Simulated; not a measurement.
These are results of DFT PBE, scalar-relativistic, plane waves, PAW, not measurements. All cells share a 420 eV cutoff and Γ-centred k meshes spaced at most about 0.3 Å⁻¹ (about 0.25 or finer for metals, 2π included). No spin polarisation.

The zero of energy is the elements' standard structures at the same level (O₂ as a molecule); no fitted shifts are applied. The references include crystalline Hg.

These are static total energies at zero pressure. The comparison covers the computed candidates alone. No dispersion correction is applied, so the spacing and binding between layers, chains or molecules are poorly described. Spin–orbit coupling, which can matter for Hg, is left out.

A search for Hg₂O gave 8 distinct relaxed structures. Coordination counts O atoms around Hg (those within 1.25 times the shortest such distance or 1.15 times the sum of covalent radii). Cells relaxed within their symmetry can be saddle points.

Question: What is the best candidate for Hg₂O?

Answer: The one with space group C2 (No. 5), reached from: random cell. It has a = 5.212 Å, b = 5.090 Å, c = 5.202 Å, β = 102.2°, 22.5 Å³/atom, no gap on the mesh. Around Hg lie 1 O at 2.14 Å, 1 O at 2.58 Å and 1 Hg at 2.63 Å; O is surrounded by 2 Hg at 2.14 Å and 2 Hg at 2.58 Å. Its energy over the elements is −0.16 eV/atom. It lies below the elements, which doesn't yet make it stable against other compounds or structures. An observed structure of this formula, if there is one, may be missing.

Space group C2 (No. 5). a = 5.212 Å, b = 5.090 Å, c = 5.202 Å, α = 90.00°, β = 102.23°, γ = 90.00°
| atom | site | symmetry | x | y | z |
| --- | --- | --- | --- | --- | --- |
| Hg | 4c | 1 | 0.6853 | 0.5984 | 0.7149 |
| O | 2a | 2 | 0.0000 | 0.4334 | 0.0000 |

Question: How much higher is the C2/m structure with 22.9 Å³/atom and coordination Hg 1 (reached from: SmHg2 type (C2/m))?

Answer: 82 meV/atom. Its gap on the mesh is 0.45 eV.

Question: How much higher is the P-4m2 structure with 19.4 Å³/atom and coordination Hg 2 (reached from: ordered vacancies on the anion sites of zinc blende)?

Answer: 80 meV/atom. It has no gap on its mesh.
